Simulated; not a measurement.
## What DFT gives for SrLi2GeSe4

```
Ge Se Sr Li
1.0
    -3.40560    3.40560    4.03498
     3.40560   -3.40560    4.03498
     3.40560    3.40560   -4.03498
Ge Se Sr Li
1 4 1 2
Direct
  0.50000 0.50000 0.00000
  0.14205 0.53335 0.00000
  0.46665 0.46665 0.60870
  0.53335 0.14205 0.00000
  0.85795 0.85795 0.39130
  0.00000 0.00000 0.00000
  0.75000 0.25000 0.50000
  0.25000 0.75000 0.50000
```

Level: r2SCAN, no spin polarisation; 500 eV; 5×5×5 Γ-centred mesh; fermi-dirac occupations (width 0.1 eV); the program, fixed geometry.

What is the band gap?

The gap is 1.92 eV, direct at the points sampled.

How is the charge shared?

Bader charges in e: Sr +1.55, Li +0.89, Ge +1.14, Se -1.11. In the mean Sr gives up most and Se takes most.

What do density and ELF say about some of the short contacts?

Ge–Se at 2.29 Å: least valence density 0.68 e/Å³ and ELF 0.66 there, a shared, covalent-like contact. Se–Li at 2.56 Å: least valence density 0.11 e/Å³ and ELF 0.04 there, a closed-shell (ionic or weak) contact. Sr–Se at 3.21 Å: least valence density 0.12 e/Å³ and ELF 0.07 there, a closed-shell (ionic or weak) contact. These are pseudo-fields; inside the PAW spheres they differ from the all-electron ones.

Which atom feels the largest force, and which way?

The largest is on Se5 (and as large on other atoms): 0.75 eV/Å, components (0.43, 0.43, 0.42). It makes 180° with the line to a nearest neighbour, Ge1 at 2.30 Å, pointing away from it.

Is the cell too large or too small?

The pressure is 2.8 GPa (compression positive), so with the atoms held at these fractions the cell would first expand.

Origin: a known structure type with other elements, at an estimated volume, so it need not be a known compound. Caveats: the mesh misses a band edge that the path finds.

The run behind this (8 atoms in its input) needed 2.4 min of wall time on one thread (processor not recorded). The program was a development build.
